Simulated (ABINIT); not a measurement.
Input of an ABINIT 10.8.3 (patched build) run:

run.abi

```
# Pseudopotentials
pp_dirpath "./"
pseudos "Pd_ONCV_PBE-1.2.upf, S_ONCV_PBE-1.2.upf"

# Structure
acell 3*1.0
rprim
     6.8193748628     0.0000000000     0.0000000000
    -3.4096874220     5.9057518646     0.0000000000
     0.0000000000     0.0000000000     6.6553719953
ntypat 2
znucl 46 16
natom 2
typat 1 2
xred
     0.0000000000     0.0000000000     0.0000000000
     0.6666666667     0.3333333333     0.5000000000

# Plane-wave basis
ecut 22.0

# k points
kptopt 1
ngkpt 3 3 3
nshiftk 1
shiftk 0.0 0.0 0.0

# Exchange and correlation
ixc -428
hyb_mixing_sr 0.05

# Bands and occupations
nband 16
occopt 3
tsmear 0.05 eV

# SCF cycle
nstep 60
toldfe 1.0e-7

# Output
iomode 3
prtwf 0
prtden 0
prteig 0
prtebands 0
enunit 1
prtvol 2
```

Potentials or basis: SG15 NC PBE v1.2.

The run is started by

```bash
$ mpirun --bind-to none -np 4 abinit run.abi > log 2>&1
```

Problem. Estimate the band gap on the k mesh.

Solution. None (metal or under the smearing width).

Caveat: the k mesh is coarse (spacing up to 0.67 Å⁻¹), so the values aren't converged, least of all with exact exchange; exact exchange is summed on a coarse mesh, which widens gaps by tenths of an eV; Libxc's HSE differs a little from that of other programs.

The HSE06 single point behind this (2 atoms in its input) took 5.6 min on 4 MPI ranks of Arm Neoverse N1. The host was shared, so the time is rough.
